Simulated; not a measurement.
Computed with DFT PBE, scalar-relativistic, plane waves, PAW. Settings: cutoff 420 eV, Γ-centred meshes spaced at most about 0.3 Å⁻¹, and about 0.25 Å⁻¹ or finer for metals (2π included), Gaussian smearing. No spin polarisation.

All energies are static (0 K, no zero-point motion).

Question: Order these relaxed structures of Si4C by energy, lowest first, with the energy over the lowest of them.
1.

```
CELL_PARAMETERS angstrom
3.19478 0.00000 0.00000
-1.59739 2.76676 0.00000
0.00000 0.00000 16.11332
ATOMIC_POSITIONS crystal
Si 0.33333 0.66667 0.00000
Si 0.33333 0.66667 0.14626
Si 0.33333 0.66667 0.39500
Si 0.33333 0.66667 0.60500
Si 0.33333 0.66667 0.85374
Si 0.66667 0.33333 0.30191
Si 0.66667 0.33333 0.50000
Si 0.66667 0.33333 0.69809
C 0.66667 0.33333 0.18319
C 0.66667 0.33333 0.81681
```

2.

```
CELL_PARAMETERS angstrom
-3.26968 3.26968 1.45587
3.26968 -3.26968 1.45587
3.26968 3.26968 -1.45587
ATOMIC_POSITIONS crystal
Si 0.76646 0.50000 0.26646
Si 0.23354 0.50000 0.73354
Si 0.50000 0.76646 0.26646
Si 0.50000 0.23354 0.73354
C 0.00000 0.00000 0.00000
```

3.

```
CELL_PARAMETERS angstrom
2.85050 0.00000 0.00000
-1.42525 2.46860 0.00000
0.00000 0.00000 17.97979
ATOMIC_POSITIONS crystal
Si 0.33333 0.66667 0.81733
Si 0.33333 0.66667 0.05834
Si 0.33333 0.66667 0.44166
Si 0.33333 0.66667 0.68267
Si 0.66667 0.33333 0.94166
Si 0.66667 0.33333 0.18267
Si 0.66667 0.33333 0.31733
Si 0.66667 0.33333 0.55834
C 0.33333 0.66667 0.25000
C 0.66667 0.33333 0.75000
```

Answer: 1 (0 meV/atom), 3 (289 meV/atom), 2 (491 meV/atom). Forms: cell 1 P-6m2; cell 3 P6_3/mmc; cell 2 I4/mmm. Counting Si atoms around C (those within 1.25 times the shortest such distance or 1.15 times the sum of covalent radii; the shortest distance is added where it is long for a bond): cell 1 has C 4; cell 3 has C 6; cell 2 has C 8 from 2.3 Å. Cell 1 holds Si–Si nets (shortest 2.36 Å); cell 3 holds Si–Si pairs (shortest 2.42 Å); cell 2 holds Si–Si bonds in all directions (shortest 2.46 Å). All come from invented guesses. The lowest form computed isn't among them: it has Si and C ordered on diamond sites, space group I4_1/a (No. 88), 15.9 Å³/atom and lies 263 meV/atom below the best shown. Even the lowest of the cells shown lies +0.36 eV/atom against the elements.

Cells relaxed within their symmetry can be saddle points. Some structure types and database cells were kept out of the candidates from the start, so a known form may be missing.
